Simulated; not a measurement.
Input and output of a single-point calculation on WSSe (Janus 2H monolayer) (PBE). The cell was relaxed with r2SCAN and then strained, so it isn't that functional's minimum.

Input file:
```yaml
crystal:
  lattice:
    - [3.2467166458, 0.0, 0.0]
    - [-1.6233583229, 2.8117390941, 0.0]
    - [0.0, 0.0, 31.03517308]
  atoms:
    - { symbol: W, position: [0.3333333333, 0.6666666667, 0.2918038827] }
    - { symbol: S, position: [0.6666666667, 0.3333333333, 0.3409670555] }
    - { symbol: Se, position: [0.6666666667, 0.3333333333, 0.2372097102] }
  periodic: [true, true, false]
kpoints:
  mp_grid: { grid: [12, 12, 1] }
  band_path:
    path: [[0.0, 0.0, 0.0], [0.5, 0.0, 0.0], [0.3333333333, 0.3333333333, 0.0]]
    npoints: 1
hamiltonian:
  xc: pbe
scf:
  occupations: { method: fermi_dirac, width: 0.02 }
  n_extra_bands: 4
output:
  forces: true
  stress: true
  eigenvalues: true
```

Run as `dft run input.yaml --threads 4 --pin off --max-ram 5529MiB --backend cpu --events-out ev --progress --plain --runs-dir out`. Wall time 9.5 s on 4 threads of Intel(R) Xeon(R) Processor @ 2.50GHz (Skylake/Cascade Lake) (shared host); peak host memory 0.63 GiB.

Output, abridged:
```
scf.n_extra_bands = 4 over 18 filled bands (N_el = 36.0): the run solves 22 bands
Functional definition: PBE
Crystal: 3 atoms, lattice volume = 283.318 Å³
Basis set: ecut = 420 eV, 5647 PW (Γ)
Symmetry: 6 space group operations
Space group: P3m1 (ITA 156)
k-points: 19 of 144 (time reversal used)
SCF iter   1: HF=-16758.012737 eV  Δρ=2.62e-3  dr2=1.02e-1
preconditioner: auto → Resta (q_TF=auto, 1.934 Å⁻¹)  ε∞=2.2  [insulator: Δε(μ)=1.642 eV  σ=0.020 eV  ℏωp=9.4 eV]
SCF iter   2: HF=-16758.032139 eV  Δρ=2.86e-3  dr2=2.41e-1
SCF iter   3: HF=-16758.008837 eV  Δρ=1.37e-3  dr2=5.32e-3
SCF iter   4: HF=-16758.012484 eV  Δρ=5.88e-4  dr2=1.53e-3
SCF iter   5: HF=-16758.012709 eV  Δρ=1.50e-4  dr2=1.42e-4
SCF iter   6: HF=-16758.012698 eV  Δρ=5.65e-5  dr2=2.01e-5
SCF iter   7: HF=-16758.012653 eV  Δρ=1.91e-5  dr2=3.76e-6
SCF iter   8: HF=-16758.012654 eV  Δρ=6.10e-6  dr2=3.37e-7
SCF iter   9: HF=-16758.012654 eV  Δρ=3.01e-6  dr2=7.94e-8
SCF 1 converged in 9 iterations: F = -16758.012654 eV  dr2 = 7.94e-8
Free energy (F): -16758.012654 eV
Fermi energy:    -4.601320 eV
--- Forces (eV/Å), atoms counted from 1 ---
  atom   1  W       0.00000      0.00000      0.10077
  atom   2  S       0.00000      0.00000      0.26019
  atom   3  Se      0.00000      0.00000    -0.36091
--- 2D stress c σ (N/m, compression-positive) ---
        0.939762       0.000000       0.000000
        0.000000       0.939762       0.000000
        0.000000       0.000000       0.000000
  P = ½ c Tr σ = 0.9398 N/m
```

Levels at the listed points, from bands.tsv (eV from the Fermi energy, bands near the gap, counted from 0):
```tsv
# k_distance	band_13	band_14	band_15	band_16	band_17	band_18	band_19	band_20	band_21
# fermi_ev = -4.601320
# [0, 0, 0] at k_distance = 0.000000
# [0.5, 0, 0] at k_distance = 1.117313
# [0.3333333333, 0.3333333333, 0] at k_distance = 1.762394
# levels_relative_to = fermi_ev
0.000	-3.590	-3.008	-2.165	-2.165	-0.862	2.092	2.092	2.365	2.365
1.117	-5.089	-4.088	-2.924	-1.895	-1.734	1.788	2.153	3.032	3.796
1.762	-5.248	-4.646	-4.076	-3.123	-0.844	0.839	2.333	2.981	4.423
```
In order the rows are Γ, M, K.

PBE gives a direct gap of 1.68 eV at K. Edges are sought over the mesh and the listed points. With the atoms held, the mean in-plane stress is +0.94 N/m (compression positive). The largest force is 0.36 eV/Å.

Simulation only: spin-unpolarised, and no claim that this is the phase found in nature.

Spin-orbit coupling is left out, which matters wherever the heavy atoms make up the band edges.
